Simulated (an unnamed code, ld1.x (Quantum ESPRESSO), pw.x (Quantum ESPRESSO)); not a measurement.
# Ru (Z = 44): does the TM potential hold in the solid?

- Element: ruthenium
- Generator: ld1.x (Quantum ESPRESSO) 7.5
- Type: norm-conserving Troullier–Martins (Kleinman–Bylander form)
- Functional: PBE
- Relativity: scalar-relativistic
- Frozen core: [Kr]
- Valence charge: 8
- Reference configuration: 4d7 5s0.5 5p0.5
- Partial waves: 5s (bound): rc 2.45 bohr; 4d (bound): rc 1.20 bohr; 5p (bound): rc 4.76 bohr
- Local potential: the p channel
- Core correction: a·sin(br)/r model core inside 1.00 bohr

Atomic tests: cutoffs needed: 70 Ry and 90 Ry (the cutoffs (Ry, on a coarse ladder) from which the occupation-weighted sum of valence levels, in a spherical-Bessel basis at the reference potential, stays within 10 and 1 mRy of its value at 400 Ry); ghost test: ghost state, extra bound levels that the all-electron valence spectrum of the same l lacks: s at -4.1 eV; a true bound ghost makes a file unfit for plane-wave use (spherical-Bessel basis up to 400 Ry, 20 bohr box); configuration tests: 3 of 7 tests not solved or not reliable.

Crystal test: bcc Ru in pw.x 7.5, no spin, 15³ k-points, Fermi–Dirac smearing 0.01 Ry, cutoffs 110/440 Ry. The reference is all-electron LAPW (unnamed code) with the same functional, mesh and smearing; V0 and B0 come from Birch–Murnaghan fits to the pressures at five volumes. Errors are pseudo minus all-electron; Δ is the rms difference of the E(V) curves that follow from these fits, minima aligned, over ±6 % about the mean V0. Mesh and smearing are coarse, so the numbers serve the comparison and aren't converged zero-temperature values; the lattice is a test structure that the element need not adopt.

All-electron: a0 = 3.056 Å (V0 = 14.28 Å³/atom), B0 = 274.2 GPa.

How far does the potential miss the all-electron equation of state?

mean pressure error (GPa): -24.30. The pressure does not cross zero within the volumes sampled, so no fit is given. The largest radius (4.76 bohr) exceeds half the bond length (2.50 bohr), so the spheres overlap, which is one possible source of error among others. This is a poor potential for the solid. Note: ghost state, extra bound levels that the all-electron valence spectrum of the same l lacks: s at -4.1 eV. A true bound ghost makes a file unfit for plane-wave use. Atomic configuration tests: 3 of 7 tests not solved or not reliable.

| V (Å³/atom) | P all-electron (GPa) | P pseudo (GPa) |
| --- | --- | --- |
| 13.482 | 18.03 | -3.23 |
| 13.837 | 9.23 | -14.25 |
| 14.192 | 1.63 | -23.30 |
| 14.547 | -4.93 | -30.68 |
| 14.902 | -10.59 | -36.66 |

At the middle volume, how do free energy and pressure move when the wave cutoff is lowered (ecutrho kept at four times it)?

| cutoff (Ry) | shift of F (meV/atom) | shift of P (GPa) |
| --- | --- | --- |
| 50 | +522.7 | -26.35 |
| 66 | +71.8 | -4.38 |
| 88 | +4.4 | -0.41 |

The run at the middle volume (120 k-points, 9 iterations) took about 24 s on one core of a shared host (Neoverse-V2, 96 threads, 742 GiB, load 23).
